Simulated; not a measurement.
RbCd₄P₃, a known structure type with other elements, at an estimated volume

```
Rb Cd P
1.0
     4.41570   -0.00212    0.00866
    -0.00212    4.39999   -0.00085
     0.02147   -0.00210   10.90958
Rb Cd P
1 4 3
Direct
  0.99808 0.94810 0.51389
  0.05085 0.60308 0.15203
  0.51115 0.00194 0.15919
  0.99620 0.45609 0.84579
  0.51719 0.96693 0.84383
  0.43280 0.50651 0.32549
  0.50523 0.54062 0.71987
  0.02797 0.03750 0.00307
```

Single point with PBE, no spin polarisation. Cutoff 420 eV, PAW datasets, 4×4×2 (shifted by 0.5, 0, 0 steps) k mesh, fermi-dirac filling (width 0.1 eV).

- Stress: The pressure is 2.0 GPa (compression positive), so with the atoms held at these fractions the cell would first expand; the forces are large, so a full relaxation may end otherwise. The principal stresses -0.3, 1.9, 4.5 GPa differ, so its shape would change too.
- Forces: The largest is on P7: 2.28 eV/Å, components (-0.16, -1.98, -1.11). It makes 173° with the line to a nearest neighbour, Cd5 at 2.31 Å, pointing away from it.
- Formation energy: -0.01 eV an atom against the elements' usual phases (free molecules for gases, crystals otherwise, with no correction for O₂ or N₂), too near zero to call. Relaxing would lower it.
- Electronic structure: The gap on the k mesh is 0.66 eV; the mesh may miss the band edges, so the true gap of this level can be smaller.

Origin: a known structure type with other elements, at an estimated volume, so it need not be a known compound. Caveats: an odd or shifted mesh can miss the band edges, so this level's true gap may be smaller; atoms or cell far from equilibrium.

Time and hardware: the run behind this (8 atoms in its input) took 36 s of wall time on one thread (processor not recorded). The program was a development build.
